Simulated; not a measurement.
All numbers below come from an electronic-structure code, DFT PBE, scalar-relativistic, plane waves, PAW. All cells share a 420 eV cutoff and Γ-centred k meshes spaced at most about 0.3 Å⁻¹ (about 0.25 or finer for metals, 2π included). Collinear spin in cells that started with moments and kept them past the coarse steps, no spin elsewhere.

Temperature and zero-point effects are left out.

Two relaxed structures of GdYF:

1. (site moments Y -0.1; Gd 6.8 μB)

```cif
data_structure
_symmetry_space_group_name_H-M 'P4/mmm'
_symmetry_Int_Tables_number 123
_cell_length_a 3.3958
_cell_length_b 3.3958
_cell_length_c 7.0111
_cell_angle_alpha 90.000
_cell_angle_beta 90.000
_cell_angle_gamma 90.000
_cell_volume 80.85
loop_
_atom_site_label
_atom_site_type_symbol
_atom_site_symmetry_multiplicity
_atom_site_Wyckoff_symbol
_atom_site_fract_x
_atom_site_fract_y
_atom_site_fract_z
_atom_site_occupancy
Y1 Y 1 b 0.00000 0.00000 0.50000 1
Gd1 Gd 1 a 0.00000 0.00000 0.00000 1
F1 F 1 c 0.50000 0.50000 0.00000 1
```

2. (site moments Gd 7.2 (×2) μB)

```cif
data_structure
_symmetry_space_group_name_H-M 'P4/nmm:1'
_symmetry_Int_Tables_number 129
_cell_length_a 4.2452
_cell_length_b 4.2452
_cell_length_c 9.3786
_cell_angle_alpha 90.000
_cell_angle_beta 90.000
_cell_angle_gamma 90.000
_cell_volume 169.02
loop_
_atom_site_label
_atom_site_type_symbol
_atom_site_symmetry_multiplicity
_atom_site_Wyckoff_symbol
_atom_site_fract_x
_atom_site_fract_y
_atom_site_fract_z
_atom_site_occupancy
Y1 Y 2 c 0.00000 0.50000 0.68236 1
Gd1 Gd 2 a 0.00000 0.00000 0.00000 1
F1 F 2 c 0.00000 0.50000 0.45871 1
```

**Question.** Which would you expect to be lower, and how large is the difference?

**Answer.** Cell 1 is lower, by 10 meV/atom. Cell 1 has space group P4/mmm (No. 123), 26.9 Å³/atom and no gap on its mesh; cell 2 has space group P4/nmm (No. 129), 28.2 Å³/atom and no gap. Counting F atoms around Gd and Y (those within 1.25 times the shortest such distance or 1.15 times the sum of covalent radii; a plus sign parts nearer from farther groups; the shortest distance is added where it is long for a bond), cell 1 has Gd 4, Y 8 from 4.2 Å and cell 2 has Gd 4+4 from 4.8 Å, Y 1. The denser one is the lower, and pressure would at first widen the difference. In cell 1, Y has 4 Y at 3.40 Å and 2 Gd at 3.51 Å; Gd has 4 F at 2.40 Å, 4 Gd at 3.40 Å and 2 Y at 3.51 Å; F is surrounded by 4 Gd at 2.40 Å. In cell 2, Y is surrounded by 1 F at 2.10 Å, 4 F at 3.28 Å and 4 Gd at 3.66 Å; Gd has 4 Gd at 3.00 Å, 4 Y at 3.66 Å and 4 Gd at 4.25 Å; F has 1 Y at 2.10 Å. Both come from invented guesses. A third cell relaxed alike, in P-6m2, lies 213 meV/atom below the lower of the two.

For metals, differences of a few meV/atom aren't resolved. The 4f shell of Gd is treated without a Hubbard U, which places its levels poorly. The magnetic state reached may not be the lowest. Cells relaxed within their symmetry can be saddle points. Some candidate types were left out of the draw beforehand, so a known form may be missing.

Run times: 3 of the runs behind this (PBE cell relaxation; inputs of 3 to 6 atoms) needed 73 s to 2.6 min of wall time each, on one thread of AMD EPYC 9R45 (Zen 5). Launch command: `dft run input.yaml --threads 1 --pin off --max-ram 2560MiB --backend cpu --events-out ev --progress --plain --runs-dir out`. The hosts were shared, so the times are rough. The program was a development build.
